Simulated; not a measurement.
Theory: DFT PBE, scalar-relativistic, plane waves, PAW. All cells share a 420 eV cutoff and Γ-centred k meshes spaced at most about 0.3 Å⁻¹ (about 0.25 or finer for metals, 2π included). Collinear spin in cells that started with moments and kept them past the coarse steps, no spin elsewhere.

All energies are static (0 K, no zero-point motion).

Two relaxed structures of MnPt:

A. (site moments Mn 3.7; Pt 0.2 μB)

```
CELL_PARAMETERS angstrom
0.00000 2.57732 2.57732
2.57732 0.00000 2.57732
2.57732 2.57732 0.00000
ATOMIC_POSITIONS crystal
Mn 0.50000 0.50000 0.50000
Pt 0.00000 0.00000 0.00000
```

B. (site moments Mn 3.9; Pt 0.4 μB)

```
CELL_PARAMETERS angstrom
3.12297 0.00000 0.00000
0.00000 3.12297 0.00000
0.00000 0.00000 3.12297
ATOMIC_POSITIONS crystal
Mn 0.00000 0.00000 0.00000
Pt 0.50000 0.50000 0.50000
```

Question: Which would you expect to be lower, and how large is the difference?

Answer: B is lower, by 0.47 eV/atom. A has the rock salt type, space group Fm-3m (No. 225), 17.1 Å³/atom and no gap on its mesh; B has the caesium chloride type, space group Pm-3m (No. 221), 15.2 Å³/atom and no gap. Counting all near atoms (those within 1.25 times the shortest distance at each site; a plus sign parts nearer from farther groups), A has Mn 6, Pt 6 and B has Mn 8+6, Pt 8+6. The denser one is the lower, and pressure would at first widen the difference. Both come from invented guesses. The part of the Crystallography Open Database at hand lists MnPt in space group No. 123, which no cell shown has.

Spin–orbit coupling, which can matter for Pt, is left out. Another magnetic order may lie lower. Cells relaxed within their symmetry can be saddle points.

Timing: of two of the runs behind this (PBE cell relaxation; inputs of 2 atoms), the shorter took 2.6 min of wall time and the longer 3 min, on one thread of Intel Xeon at 2.5 GHz (Skylake/Cascade Lake). Launch command: `dft run input.yaml --threads 1 --pin off --max-ram 2560MiB --backend cpu --events-out ev --progress --plain --runs-dir out`. The hosts were shared, and the program was a development build.
